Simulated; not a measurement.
# TiO (F-43m): a series of runs, part 2 of 2

The steps go on from the part before.

### 3 Single point, B3LYP

The input, input:

```
crystal:
  lattice:
    - [0.0, 2.46929163, 2.46929163]
    - [2.46929163, 0.0, 2.46929163]
    - [2.46929163, 2.46929163, 0.0]
  atoms:
    - { symbol: Ti, position: [0.0, 0.0, 0.0] }
    - { symbol: O, position: [0.25, 0.25, 0.25] }
hamiltonian:
  xc: b3lyp
  pseudopotentials: { kind: paw }
kpoints:
  mp_grid: { grid: [5, 5, 5] }
scf:
  occupations: { method: fermi_dirac, width: 0.05 }
output:
  forces: true
  stress: true
  eigenvalues: true
```

Potentials or basis: built-in PAW.

The log of the run:

```text
Warning: output.stress: scf.convergence.dr2_threshold = 1e-7 eV (the SCF's general default) is looser than the 2e-10 eV advised for a printed stress (1e-10 eV for each atom of the cell: 2). What an SCF threshold leaves in a stress goes as its square root, and in the free energy as the threshold itself, and one threshold admits the most on a small cell: of the crystals measured, under no hybrid functional and no lock of the moments, on runs that ended without the residual-converged pass, on stresses that held no estimate of that error, the worst erred by over 100 MPa in a component at 1e-7 eV an atom and by under 5 at 1e-10. Set scf.convergence.dr2_threshold to 2e-10 eV or tighter. The threshold is an SCF's pass mark: one that does not reach it within its budget of iterations ends unconverged, or closes short of it on a stop that the run arms, and scf.convergence.dr2_threshold's page says what that costs each kind of run
Warning: output.stress: scf.exx.energy_threshold = 1e-6 eV is looser than the 2e-8 eV advised for a stress under a hybrid functional (1e-8 eV for each atom of the cell: 2). Every SCF of the exchange loop can meet its threshold on dr2 while the loop round them stops early: no threshold on dr2 bounds what that leaves in the stress. Set scf.exx.energy_threshold to 2e-8 eV or tighter. The threshold is the loop's pass mark: a loop that does not reach it within its budget of cycles ends unconverged, and scf.exx.energy_threshold's page has the law
GPUs: using 1 of 1 available (devices: 1).
Engine: dft, x86_64-unknown-linux-gnu
Pseudopotentials: kind: paw
Pseudopotential: Ti, paw, valence charge 12, recommended cutoff 420 eV (normal), Ti.paw
Pseudopotential: O, paw, valence charge 6, recommended cutoff 420 eV (normal), O.paw
Functional definition: B3LYP
  parameter a0 = 0.2
  parameter ax = 0.72
  parameter ac = 0.81
  exchange = (1 - a0 - ax)*slater_x + ax*b88_x + a0*exact_x
  correlation = (1 - ac)*vwn_rpa_c + ac*lyp_c
device memory: the entry about to start is reckoned to put 0.4 GiB on a device that reports 63.4 GiB free (of which the cap on the GPU budget leaves the run 18.0 GiB)
GPU FFT provider: cuFFT
GPU libraries: cuBLAS 13.8.2, cuFFT 12.4.0, cuSOLVER 12.3.4
Crystal: 2 atoms, lattice volume = 30.113 Å³
Basis set: ecut = 420 eV, 609 PW (Γ), exchange–correlation on 48×48×48 points (8 copies of the dense FFT grid, shifted against one another)
Bands: 13, of which v1, the nominal top of the filled ones, is band 9 counted from 1 (8 counted from 0)
Symmetry: 24 space group operations
Space group: F-43m (ITA 216), of the structure as read, at distance tolerance 3.1e-5 Å
k-points: 10 of 125 (time reversal used)
Non-local potential: Ti, projectors of the file, l = 0: 3, l = 1: 2, l = 2: 3, l = 3: 1
Non-local potential: O, projectors of the file, l = 0: 2, l = 1: 2, l = 2: 1
PAW form: soft (Blöchl's): semilocal exchange-correlation on the pseudo side does not see the compensation charge
PAW frozen core: Ti, regenerated for the run's functional, and the local potential with it (the file was generated under x = pbe(κ = 0.804, μ = 0.2195149727645171), c = pbe(β = 0.06672455060314922))
PAW frozen core: O, regenerated for the run's functional, and the local potential with it (the file was generated under x = pbe(κ = 0.804, μ = 0.2195149727645171), c = pbe(β = 0.06672455060314922))
PAW one-centre angular grid: Ti, 590 points (default); XC on 64 Gauss nodes
PAW one-centre angular grid: O, 110 points (default); XC on 64 Gauss nodes
[... 166 lines left out ...]
SCF 9 converged in 2 iterations: F = -3075.774446 eV  dr2 = 7.51e-10
  Residual-converged pass: ⟨swp⟩=2.3  Hψ=233  notcnv=0  max |occ|·‖R‖ = 1.2e-6 eV (tolerance 1.3e-6 eV)  dr2=7.54e-10  dr2_onsite=5.34e-11  max |Δocc| = 6.3e-14
hybrid outer 8: dexx = +6.314e-10 eV, tail = 5.06e-9 eV, Δε = 6.57e-5 eV (about 1.15e-4 eV left of the loop's levels), ΔF = 2.31e-17 eV/Å (tail 1.54e-17)
hybrid SCF converged: 8 outer / 67 inner (+9 warm-up), last move |dexx| = 6.31e-10 eV, tail = 5.06e-9 eV
Stability not checked: this state was not tested for a lower state beside it, because the functional holds exact exchange (a hybrid, or Hartree-Fock), whose exchange loop this test does not read (fock_operator; see scf.lower_state_search)
Free energy (F): -3075.774446 eV
Frozen-core exchange: fock
Harris-Foulkes:  -3075.774446 eV  (|F-HF|=6.48e-10)
Internal energy: -3075.759816 eV  (E = F + TS)
E sigma→0 (E₀):  -3075.767131 eV
Entropy (-TS):   -0.014631 eV (-7.315 meV/atom)
Fermi energy:    10.632373 eV
--- Per-component energies (eV) ---
  E_band       = -254.936252
  E_kinetic    = 441.492972
  E_local      = -1339.834331  (includes V_loc(G=0)·N_el)
  E_nonlocal   = 54.141043
  E_hartree    = 520.829760
  E_xc         = -138.575801
  E_vxc        = -173.877075  (∫ρ·V_xc dr)
  E_exx        = -52.271403  (= α·E_x^exact, valence–valence)
  E_paw        = -1189.939286  (= ΣΔE_a)
  E_vpaw       = -173.978096  (= ΣTr[D̂ρ^β])
  E_aug_tail   = 0.002537  (compensation charges beyond the density's cutoff)
  E_ewald      = -1371.498939
  E_core_change = -0.106367  (= ΣΔE_core)
  E_smearing   = -0.014631  (= −TS)
  E_closure    = -0.000000  (closes the sum)
  Σ components = -3075.774446   (vs F -3075.774446, Δ=0.00e0)
--- Forces (eV/Å), atoms counted from 1 ---
  atom   1  Ti     0.00000000     0.00000000    -0.00000000
  atom   2  O      0.00000000    -0.00000000     0.00000000
  max |Σ_I F_I| component: 9.25e-17 eV/Å
--- Stress (GPa, compression-positive) ---
      -22.698369       0.000000      -0.000000
        0.000000     -22.698369      -0.000000
       -0.000000      -0.000000     -22.698369
  P = ⅓ Tr σ = -22.6984 GPa (-226.984 kbar)
--- Band table (eV; the first three rows and the last of 10) ---
  k-point 0: bands = ["-52.3016", "-27.2385", "-27.2385", "-27.2385", "-12.1788", "2.9982", "2.9982", "2.9982", "8.8317", "11.4752", "11.4752", "13.3379", "13.3379"]
  k-point 1: bands = ["-52.2961", "-27.2984", "-27.2446", "-27.2446", "-12.0439", "2.5985", "3.1159", "3.1159", "10.2629", "11.2916", "11.2916", "12.8519", "13.3247"]
  k-point 2: bands = ["-52.2871", "-27.3933", "-27.2556", "-27.2556", "-11.8370", "2.3918", "3.2795", "3.2795", "10.1497", "11.5113", "11.5113", "12.7912", "12.7912"]
  k-point 9: bands = ["-52.2816", "-27.3763", "-27.3183", "-27.2813", "-11.7155", "2.5923", "3.1729", "3.5754", "8.7790", "10.6350", "11.9447", "12.2927", "12.9647"]
```

Wall time 27 s (1 × NVIDIA H100 80GB HBM3 with 2 threads of AMD EPYC 7R13 (Zen 3), shared host); peak memory 1.6 GiB.

What came out:

| Quantity | Value |
| --- | --- |
| Free energy | -3075.7744 eV |
| Pressure | -22.7 GPa |
| Band gap on the k mesh | none (metal or under the smearing width) |

Caveat: the k mesh is coarse (spacing up to 0.44 Å⁻¹), so the values aren't converged, least of all with exact exchange; so large a pressure means that the cell lies far from this level's equilibrium, or that cutoff or potentials fall short; the pressure holds a Pulay correction of +0.4 GPa for the finite cutoff; the PAW data sets come from PBE, with cores solved anew for the run's functional, which leaves a small shift of forces and pressure; the thresholds are loose for stress.

### 4 Relaxation of cell and atoms, B3LYP

input: that of step 3 with these lines changed.

```diff
@@ -19 +19,5 @@
   eigenvalues: true
+relax:
+  f_tol: 0.01
+  max_steps: 40
+  cell: { stress_tol: 0.05 }
```

Wall time 3.4 min (1 × NVIDIA H100 80GB HBM3 with 2 threads of AMD EPYC 7R13 (Zen 3), shared host); peak memory 1.6 GiB.

The run converged. Its results:

```
Free energy                            : -3076.2323 eV
Relaxed volume                         : 12.37 Å³/atom
Relaxed cell                           : a = 3.271 Å, b = 3.271 Å, c = 3.271 Å, α = 60.00°, β = 60.00°, γ = 60.00°
Space group after relaxing (to 0.05 Å) : F-43m (No. 216)
Energy gained by relaxing              : 229.0 meV/atom
Ionic steps                            : 7
Pressure after relaxing                : 0.0 GPa
Band gap on the k mesh                 : none (metal or under the smearing width)
```

The path:
```csv
step,energy change (eV),largest force (eV/Å),volume (Å³)
1,0.0000,0.0000,30.11
2,-0.4336,0.0000,25.92
3,-0.4593,0.0000,24.31
4,-0.4635,0.0000,24.80
5,-0.4576,0.0000,24.80
6,-0.4579,0.0000,24.74
7,-0.4579,0.0000,24.74
```

Final structure:
```xyz
2
Lattice="0.0000 2.3127 2.3127 2.3127 0.0000 2.3127 2.3127 2.3127 0.0000" Properties=species:S:1:pos:R:3 pbc="T T T"
Ti    0.0000    0.0000    0.0000
O     1.1564    1.1564    1.1564
```

Levels at points of the mesh, in eV from the Fermi level:
| k point | band 5 | band 6 | band 7 | band 8 | band 9 | band 10 | band 11 | band 12 | band 13 |
| --- | --- | --- | --- | --- | --- | --- | --- | --- | --- |
| (0.00, 0.00, 0.00) | -24.02 | -8.82 | -8.82 | -8.82 | -1.24 | 1.13 | 1.13 | 3.80 | 3.80 |

Caveat: the k mesh is coarse (spacing up to 0.44 Å⁻¹), so the values aren't converged, least of all with exact exchange; the volume moved by over 15 %; the plane-wave basis is chosen anew once the cell has moved, so the energies of steps on either side of that aren't comparable; the pressure holds a Pulay correction of +0.5 GPa for the finite cutoff; the PAW data sets come from PBE, with cores solved anew for the run's functional, which leaves a small shift of forces and pressure.

### 5 Relaxation of cell and atoms, HSE06

input: that of step 4 with these lines changed.

```diff
@@ -9,3 +9,3 @@
 hamiltonian:
-  xc: b3lyp
+  xc: hse06
   pseudopotentials: { kind: paw }
```

Run time: 1.9 min. Hardware: 1 × NVIDIA H100 80GB HBM3 with 2 threads of AMD EPYC 7R13 (Zen 3), shared host; peak memory 1.6 GiB.

Results (log left out):

| Property | Result |
| --- | --- |
| Free energy | -3067.9756 eV |
| Relaxed volume | 12.11 Å³/atom |
| Relaxed cell | a = 3.248 Å, b = 3.248 Å, c = 3.248 Å, α = 60.00°, β = 60.00°, γ = 60.00° |
| Space group after relaxing (to 0.05 Å) | F-43m (No. 216) |
| Energy gained by relaxing | 290.2 meV/atom |
| Ionic steps | 8 |
| Pressure after relaxing | 0.0 GPa |
| Band gap on the k mesh | none (metal or under the smearing width) |

The path:
```
step  energy change (eV)  largest force (eV/Å)  volume (Å³)
   1              0.0000                0.0000        30.11
   2             -0.5223                0.0000        25.92
   3             -0.5761                0.0000        23.61
   4             -0.5849                0.0000        24.25
   5             -0.5849                0.0000        24.27
   6             -0.5802                0.0000        24.27
   7             -0.5803                0.0000        24.22
   8             -0.5803                0.0000        24.22
```

Final structure:
```xyz
2
Lattice="0.0000 2.2964 2.2964 2.2964 0.0000 2.2964 2.2964 2.2964 0.0000" Properties=species:S:1:pos:R:3 pbc="T T T"
Ti    0.0000    0.0000    0.0000
O     1.1482    1.1482    1.1482
```

Levels at points of the mesh, in eV from the Fermi level:
```csv
k point,band 7,band 8,band 9,band 10,band 11,band 12
"(0.00, 0.00, 0.00)",-8.94,-8.94,-1.58,0.89,0.89,3.65
```

Caveat: the k mesh is coarse (spacing up to 0.44 Å⁻¹), so the values aren't converged, least of all with exact exchange; the volume moved by over 15 %; the plane-wave basis is chosen anew once the cell has moved, so the energies of steps on either side of that aren't comparable; the pressure holds a Pulay correction of +0.4 GPa for the finite cutoff; the PAW data sets come from PBE, with cores solved anew for the run's functional, which leaves a small shift of forces and pressure.

### 6 Relaxation of cell and atoms, HSE03

input: that of step 5 with these lines changed.

```diff
@@ -9,3 +9,3 @@
 hamiltonian:
-  xc: hse06
+  xc: { exchange: pbe, correlation: pbe, exx: { coeff: 0.25, omega: 0.3 } }
   pseudopotentials: { kind: paw }
```

Potentials or basis: built-in PAW.

Run time: 74 s. Hardware: 1 × NVIDIA H100 80GB HBM3 with 2 threads of AMD EPYC 7R13 (Zen 3), shared host; peak memory 1.6 GiB.

It converged, with:

```
Free energy                            : -3068.0295 eV
Relaxed volume                         : 12.10 Å³/atom
Relaxed cell                           : a = 3.247 Å, b = 3.247 Å, c = 3.247 Å, α = 60.00°, β = 60.00°, γ = 60.00°
Space group after relaxing (to 0.05 Å) : F-43m (No. 216)
Energy gained by relaxing              : 289.5 meV/atom
Ionic steps                            : 7
Pressure after relaxing                : 0.0 GPa
Band gap on the k mesh                 : none (metal or under the smearing width)
```

Step by step:
```tsv
step	energy change (eV)	largest force (eV/Å)	volume (Å³)
1	0.0000	0.0000	30.11
2	-0.5204	0.0000	25.92
3	-0.5754	0.0000	23.61
4	-0.5836	0.0000	24.24
5	-0.5789	0.0000	24.24
6	-0.5790	0.0000	24.20
7	-0.5790	0.0000	24.20
```

Final structure:
```yaml
crystal:
  lattice:
    - [0.00000, 2.29572, 2.29572]
    - [2.29572, 0.00000, 2.29572]
    - [2.29572, 2.29572, 0.00000]
  atoms:
    - { symbol: Ti, position: [0.00000, 0.00000, 0.00000] }
    - { symbol: O, position: [0.25000, 0.25000, 0.25000] }
```

Levels at points of the mesh, in eV from the Fermi level:
```
           k point  band 5  band 6  band 7  band 8  band 9  band 10  band 11  band 12  band 13
(0.00, 0.00, 0.00)  -24.29   -8.76   -8.76   -8.76   -1.49     0.80     0.80     3.60     3.60
```

Caveat: the k mesh is coarse (spacing up to 0.44 Å⁻¹), so the values aren't converged, least of all with exact exchange; the volume moved by over 15 %; the plane-wave basis is chosen anew once the cell has moved, so the energies of steps on either side of that aren't comparable; the pressure holds a Pulay correction of +0.4 GPa for the finite cutoff; the PAW data sets come from PBE, with cores solved anew for the run's functional, which leaves a small shift of forces and pressure.

### 7 Summary

```tsv
task	level	cell	gap on the mesh (eV)	pressure (GPa)	relaxed volume (Å³/atom)
relaxation of cell and atoms	PBEsol0	relaxed	none	0.0	11.70
single point	B3LYP	as given	none	-22.7	-
relaxation of cell and atoms	B3LYP	relaxed	none	0.0	12.37
relaxation of cell and atoms	HSE06	relaxed	none	0.0	12.11
relaxation of cell and atoms	HSE03	relaxed	none	0.0	12.10
```

Alike in all rows: potentials or basis built-in PAW; no spin polarisation; k mesh 5 × 5 × 5; cutoff (eV) 420; smearing fermi-dirac 0.05 eV; the mesh is coarse, so values aren't converged.

Caveats: all runs use coarse meshes; the PAW data sets come from PBE, with cores solved anew for the run's functional, which leaves a small shift of forces and pressure; the volume moved by over 15 % (some runs); the plane-wave basis is chosen anew once the cell has moved, so the energies of steps on either side of that aren't comparable (some runs); so large a pressure means that the cell lies far from this level's equilibrium, or that cutoff or potentials fall short (some runs); the thresholds are loose for stress (some runs).

Absolute energies hang on the potentials; compare differences alone.
